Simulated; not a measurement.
## HfS2: start and end of a relaxation

Recipe of this trial structure of HfS2: species swapped into a sheet modelled on a layer of PrP2, with S on the P sites and Hf on the Pr sites. Its size is a rough estimate.

This is a two-dimensional sheet: the third axis spans vacuum and isn't periodic. Symmetry isn't written into the files.

start.cif

```cif
data_structure
_symmetry_space_group_name_H-M 'P 1'
_symmetry_Int_Tables_number 1
_cell_length_a 3.7941
_cell_length_b 3.7941
_cell_length_c 18.0000
_cell_angle_alpha 90.000
_cell_angle_beta 90.000
_cell_angle_gamma 120.000
_cell_volume 224.40
loop_
_atom_site_label
_atom_site_type_symbol
_atom_site_fract_x
_atom_site_fract_y
_atom_site_fract_z
_atom_site_occupancy
Hf1 Hf 0.00000 0.00000 0.50000 1
S1 S 0.66667 0.33333 0.41564 1
S2 S 0.33333 0.66667 0.58436 1
```

Method: DFT PBE, scalar-relativistic, plane waves, PAW. Cutoff 420 eV, Gaussian smearing, Γ-centred meshes. In-plane cell and atoms relax first on a coarse mesh and then on a converged one. The steps can't lower the symmetry of their start. No spin polarisation.

end.cif

```cif
data_structure
_symmetry_space_group_name_H-M 'P 1'
_symmetry_Int_Tables_number 1
_cell_length_a 3.6518
_cell_length_b 3.6518
_cell_length_c 29.8738
_cell_angle_alpha 90.000
_cell_angle_beta 90.000
_cell_angle_gamma 120.000
_cell_volume 345.00
loop_
_atom_site_label
_atom_site_type_symbol
_atom_site_fract_x
_atom_site_fract_y
_atom_site_fract_z
_atom_site_occupancy
Hf1 Hf 0.00000 0.00000 0.30127 1
S1 S 0.66667 0.33333 0.25284 1
S2 S 0.33333 0.66667 0.34969 1
```

The symmetry stays p-3m1 (No. 72). The area per atom shrinks by 7.4 %, from 4.2 to 3.8 Å². The shortest distance goes from 2.67 Å (Hf–S) to 2.56 Å (Hf–S). The energy falls by about 0.10 eV/atom (the start's value is from the coarse mesh). The program sets the height of the box itself, so the height of the cell differs between start and end.

```json
{
  "Layer group": "p-3m1 (No. 72)",
  "In-plane cell": "a = 3.652 Å, b = 3.652 Å, γ = 120.0°",
  "Area per atom": "3.85 Å²",
  "Thickness between the outermost nuclei": "2.89 Å",
  "Formation energy": "−1.575 eV/atom",
  "Gap on the 12×12×1 mesh of the 3-atom cell": "1.31 eV"
}
```

Energies over the elements count from the elements' standard structures at the same level, with no fitted energy shifts. Whether it is stable depends on the other phases of the system, which aren't compared here.

The last run used Gaussian smearing of 0.02 eV. Spin–orbit coupling, which can matter for Hf, is left out. Kohn–Sham gaps at this level usually fall short of measured ones. The reference form of S is held partly by dispersion forces, which this level lacks. A later test with randomly moved atoms came back to the same energy, though modes that don't fit the test's cell weren't probed. In all, the 3 runs took 81 s on 1 thread of Intel(R) Xeon(R) Platinum 8488C (Sapphire Rapids) (shared host).
